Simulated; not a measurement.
# What a trial cell of Cd₃Te₂ relaxes into

Computed with an electronic-structure code, DFT PBE, scalar-relativistic, plane waves, PAW. Cutoff 420 eV, Gaussian smearing, Γ-centred meshes. Cell and atoms relax first on a coarse mesh, the cell is then made exact in the group found at 0.06 to 0.08 Å, and last on a converged mesh; the steps can't lower the symmetry of their start. No spin polarisation.

The guess for Cd₃Te₂ was proposed by analogy with related compounds (R-3m, No. 166). Its size is a guess.

```cif
data_structure
_symmetry_space_group_name_H-M 'P 1'
_symmetry_Int_Tables_number 1
_cell_length_a 8.7592
_cell_length_b 8.7592
_cell_length_c 8.7592
_cell_angle_alpha 28.418
_cell_angle_beta 28.418
_cell_angle_gamma 28.418
_cell_volume 134.51
loop_
_atom_site_label
_atom_site_type_symbol
_atom_site_fract_x
_atom_site_fract_y
_atom_site_fract_z
_atom_site_occupancy
Cd1 Cd 0.79000 0.79000 0.79000 1
Cd2 Cd 0.21000 0.21000 0.21000 1
Cd3 Cd 0.00000 0.00000 0.00000 1
Te1 Te 0.40000 0.40000 0.40000 1
Te2 Te 0.60000 0.60000 0.60000 1
```

Energies over the elements count from the elements' standard structures at the same level, with no fitted energy shifts.

Question: Where does the relaxation end?

Answer: The symmetry stays R-3m (No. 166). The end has the anti-tetradymite type. The volume per atom grows by 6.3 %, from 26.9 to 28.6 Å³. The shortest distance goes from 2.86 Å (Cd–Te) to 3.03 Å (Cd–Te). Conventional cell: a = 4.337 Å, c = 26.338 Å. Around Cd on a site of symmetry 3m lie 3 Te at 3.03 Å and 3 Cd at 3.11 Å; Cd on a site of symmetry -3m has 6 Te at 3.06 Å; around Te lie 6 Cd at 3.03–3.06 Å.

```xyz
5
Lattice="2.1685 1.2520 8.7792 -2.1685 1.2520 8.7792 0.0000 -2.5039 8.7792" Properties=species:S:1:pos:R:3 pbc="T T T"
Cd    0.0000    0.0000   21.0254
Cd    0.0000    0.0000    5.3121
Cd    0.0000    0.0000    0.0000
Te    0.0000    0.0000   10.5419
Te    0.0000    0.0000   15.7957
```

Question: How does it come out in energy, and is it a metal?

Answer:

* Formation energy: −0.19 eV/atom
* Gap on the 12×12×12 mesh of the 5-atom cell: 0 eV (a metal)

The last run used Gaussian smearing of 0.10 eV. Spin–orbit coupling, which can matter for Te, is left out. The reference form of Te is held partly by dispersion forces, which this level lacks. A structure relaxed within its symmetry needn't be a true minimum. Another cell of the same search, in P-4m2, lies 59 meV/atom lower, so this cell isn't the stable form at this level.

Run times: 3 of the runs behind this (PBE cell relaxation; inputs of 5 atoms) needed 26 s to 7.5 min of wall time each, on one thread of Arm Neoverse V2. Launch command: `dft run input.yaml --threads 1 --pin off --max-ram 2560MiB --backend cpu --events-out ev --progress --plain --runs-dir out`. The hosts were shared with other jobs. The program was a development build.
